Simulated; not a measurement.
# Structures of Si₃Te: which is lowest?

Plane-wave DFT with scalar-relativistic PAW potentials, cutoff 420 eV, Γ-centred meshes chosen by cell and gap, Gaussian smearing with energies taken to zero width. Every cell was relaxed (cell and atoms) in a run of its own, within the symmetry of its start. Functional: PBE.

Relaxed structures (starts from databases or built by putting these elements on another compound's sites):
A. I4/mmm, 4 atoms in the computed cell, a = 3.896 Å, c = 10.305 Å; sites (symmetry × multiplicity) Si -4m2 × 4 + 4/mmm × 2, Te 4/mmm × 2; start: built
B. Fm-3m, 4 atoms in the computed cell, a = 6.682 Å; sites (symmetry × multiplicity) Si -43m × 8 + m-3m × 4, Te m-3m × 4; start: built

Question: Rank them by energy. Could pressure change the order?

Answer:
| structure | group | E − E(lowest) (meV/atom) | V (Å³/atom) | gap on mesh (eV) |
| --- | --- | --- | --- | --- |
| B | Fm-3m | 0.0 | 18.65 | 0.00 |
| A | I4/mmm | 13.0 | 19.55 | 0.00 |

B is lowest, 13 meV/atom under A. The lowest is also the densest of these, so pressure wouldn't bring one of the others in at first order. Other structures may lie lower than all of these, and vibrations aren't counted.

Spin-orbit coupling is left out, which matters for the bands of heavy elements.

Timing: of two timed runs behind this (PBE cell relaxation; inputs of 4 atoms), the shorter needed 29 s of wall time and the longer 3.6 min, on one thread of Arm Neoverse V2. Launch command: `dft run input.yaml --threads 1 --pin off --max-ram 2560MiB --backend cpu --events-out ev --progress --plain --runs-dir out`. The hosts were shared, so the times are rough. The program was a development build.
